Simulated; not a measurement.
The cell is an ordered 8-atom cell of InGaN2 on the wurtzite lattice (Cm); cell and atoms were relaxed with r2SCAN. The symmetry is Cm (No. 8, monoclinic); conventional cell a = 12.344 Å, b = 3.352 Å, c = 5.851 Å, β = 117.8°, 13.38 Å³ an atom. Ga has 4 N at 1.97–2.00 Å; Ga has 4 N at 1.92–2.01 Å; N has 3 Ga at 2.00–2.01 Å and 1 In at 2.18 Å; N has 2 Ga at 1.98–1.99 Å and 2 In at 2.14 Å; In has 4 N at 2.12–2.15 Å; In has 4 N at 2.11–2.18 Å; N has 1 Ga at 1.92 Å and 3 In at 2.11–2.12 Å; N has 2 Ga at 1.97 Å and 2 In at 2.15 Å.

```
CELL_PARAMETERS angstrom
6.21260 -1.67590 -0.04125
6.21260 1.67590 -0.04125
-2.76160 0.00000 5.15827
ATOMIC_POSITIONS crystal
Ga 0.99641 0.99641 0.33241
Ga 0.25492 0.25492 0.91706
N 0.81292 0.81292 0.13208
N 0.07322 0.07322 0.71624
In 0.50560 0.50560 0.83575
In 0.74581 0.74581 0.41497
N 0.31159 0.31159 0.66336
N 0.54952 0.54952 0.23814
```

4 runs of the program on this cell differ in the functional (and in the settings that go with it). Levels are in eV from each run's valence top; v1 is the last filled band, c1 the first empty one.

Run A, mean stress -1.0 GPa (compression positive):
```
point     v5     v3     v1    c1    c2    c3
    Γ  -1.08  -0.22   0.00  2.21  5.11  5.53
    C  -2.94  -2.27  -1.48  6.54  6.80  7.12
   Y₂  -1.33  -0.57  -0.36  4.73  4.91  6.61
```

Run B, mean stress +4.9 GPa (compression positive):
```
point     v5     v3     v1    c1    c2    c3
    Γ  -1.00  -0.25   0.00  0.49  3.15  3.65
    C  -2.70  -2.08  -1.35  4.59  4.81  5.23
   Y₂  -1.21  -0.53  -0.30  2.82  2.97  4.52
```

Run C, mean stress -0.9 GPa (compression positive):
```
point     v5     v3     v1    c1    c2    c3
    Γ  -1.06  -0.22   0.00  1.57  4.41  4.83
    C  -2.89  -2.23  -1.45  5.82  6.08  6.41
   Y₂  -1.30  -0.55  -0.34  4.02  4.20  5.88
```

Run D, mean stress 0.0 GPa (compression positive):
```
point     v5     v3     v1    c1    c2    c3
    Γ  -1.02  -0.24   0.00  0.81  3.61  4.08
    C  -2.75  -2.12  -1.37  5.03  5.26  5.67
   Y₂  -1.25  -0.54  -0.31  3.20  3.38  5.02
```

**Question.** Match the runs to PBE, r2SCAN, HSE06, PBE0.

**Answer.** A is PBE0, B is PBE, C is HSE06, D is r2SCAN. In order of the gap: PBE 0.49, r2SCAN 0.81, HSE06 1.57, PBE0 2.21 eV. The stress vanishes for r2SCAN, which relaxed the cell.

No spin polarisation. The prototype was imposed, so other structures may be more stable.

No spin-orbit coupling is included; it can move band edges with weight on the heavy atoms by tenths of an eV.

The program warns that its thresholds are loose for a hybrid's stress.

The meshes of the hybrids are coarse, so their gaps aren't converged to the digits shown.

Wall time of the runs with 8 atoms in the input: PBE band structure, 5.5 s; r2SCAN single point, 10 s; r2SCAN relaxation, 30 s; PBE relaxation, 43 s; PBE0 single point, 70 s; HSE06 single point, 72 s. They ran on 4 threads of AMD EPYC 9B45 (Zen 5). Launch command: `dft run input.yaml --threads 4 --pin off --max-ram 6451MiB --backend cpu --events-out ev --progress --plain --runs-dir out`. The times give a sense of scale, and aren't a controlled comparison. The hosts were shared with other jobs. The program was a development build.
